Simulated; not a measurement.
Level of theory: DFT PBE, scalar-relativistic, plane waves, PAW. All cells share a 420 eV cutoff and Γ-centred k meshes spaced about 0.3 Å⁻¹ or finer (0.25 for metals, 2π included). No spin polarisation.

These are static total energies at zero pressure.

Two relaxed structures of Bi3O:

A.

Space group R-3m:H (No. 166). a = 7.792 Å, b = 7.792 Å, c = 15.326 Å, α = 90.00°, β = 90.00°, γ = 120.00°
```json
{"atom": "Bi", "site": "18h", "symmetry": ".m", "x": "0.4982", "y": "0.5018", "z": "0.2657"}
{"atom": "O", "site": "6c", "symmetry": "3m", "x": "0.3333", "y": "0.6667", "z": "0.0363"}
```

B.

Space group P-4m2 (No. 115). a = 3.271 Å, b = 3.271 Å, c = 10.082 Å, α = 90.00°, β = 90.00°, γ = 90.00°
| atom | site | symmetry | x | y | z |
| --- | --- | --- | --- | --- | --- |
| Bi | 1a | -4m2 | 0.0000 | 0.0000 | 0.0000 |
| Bi | 2g | 2mm. | 0.0000 | 0.5000 | 0.6773 |
| O | 1c | -4m2 | 0.5000 | 0.5000 | 0.5000 |

Question: Which form is favoured at zero pressure, and by what margin per atom?

Answer: B is lower, by 33 meV/atom. A has space group R-3m (No. 166), 33.6 Å³/atom and no gap on its mesh; B has space group P-4m2 (No. 115), 27.0 Å³/atom and no gap. Counting Bi atoms around O (those within 1.25 times the shortest such distance or 1.15 times the sum of covalent radii, 1.27 where that leaves under three), A has O 3 and B has O 4. The denser one is the lower, and pressure would at first widen the difference. Both come from trial cells of a structure search, whose lowest cell (P4/nmm, 26.1 Å³/atom) lies 136 meV/atom below the lower of the two.

These runs have no spin–orbit coupling, which can matter for Bi. In P-4m2 an odd number of electrons in the primitive cell allows no gap without spin; a larger cell or a magnetic state could open one. Cells relaxed within their symmetry can be saddle points. Some types were kept out of the candidates beforehand, so the set may lack a known form.

Time and hardware: 3 of the runs behind this (PBE cell relaxation; inputs of 4 to 8 atoms) took 91 s to 4.2 min of wall time each, on one thread of Arm Neoverse V1. Launch command: `dft run input.yaml --threads 1 --pin off --max-ram 2560MiB --backend cpu --events-out ev --progress --plain --runs-dir out`. The hosts were shared, so the times are rough. The program was a development build.
